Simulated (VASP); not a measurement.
A run of VASP 6.6.1 is set up as follows.

INCAR

```
SYSTEM = Be2C
PREC     = Accurate       ! precision mode
ENCUT    = 520            ! plane-wave cutoff, eV
EDIFF    = 1E-6           ! SCF threshold, eV
ISMEAR   = 0              ! smearing method
SIGMA    = 0.02           ! smearing width, eV
LREAL    = .FALSE.        ! projectors in reciprocal space
LASPH    = .TRUE.         ! aspherical terms in the spheres
NELM     = 100            ! most SCF steps
ALGO     = Normal         ! electronic algorithm
ISIF     = 2              ! what is computed and relaxed
LWAVE    = .FALSE.        ! write WAVECAR
LCHARG   = .FALSE.        ! write CHGCAR
GGA      = PE             ! functional
NBANDS   = 22             ! bands
```

File KPOINTS:

```
Automatic mesh
0
G
  6 6 6
  0 0 0
```

POSCAR

```
Be2C
1.0
   -3.2799690770      3.2799690770      3.2799690770
    3.2799690770     -3.2799690770      3.2799690770
    3.2799690770      3.2799690770     -3.2799690770
Be C
6 3
Direct
    0.5000000000      0.7500000000      0.2500000000
    0.5000000000      0.2500000000      0.7500000000
    0.2500000000      0.7500000000      0.5000000000
    0.7500000000      0.2500000000      0.5000000000
    0.2500000000      0.5000000000      0.7500000000
    0.7500000000      0.5000000000      0.2500000000
    0.5000000000      0.0000000000      0.5000000000
    0.5000000000      0.5000000000      0.0000000000
    0.0000000000      0.5000000000      0.5000000000
```

Potentials or basis: VASP PAW PBE potentials, release 64 (Be, C).

Command:

```sh
$ cat potpaw_PBE.64/Be/POTCAR potpaw_PBE.64/C/POTCAR > POTCAR
$ mpirun -np 1 vasp_std > vasp.out
```

(1) Predict the band gap on the k mesh.

(2) Predict the pressure.

Answers

(1) 1.33 eV, indirect (least direct gap 1.71 eV).

(2) 0.0 GPa.

Time and hardware: the PBE single point behind this (9 atoms in its input) needed 35 s (wall time) on one MPI rank of Intel Xeon 6975P-C (Granite Rapids). The host was shared with other jobs.
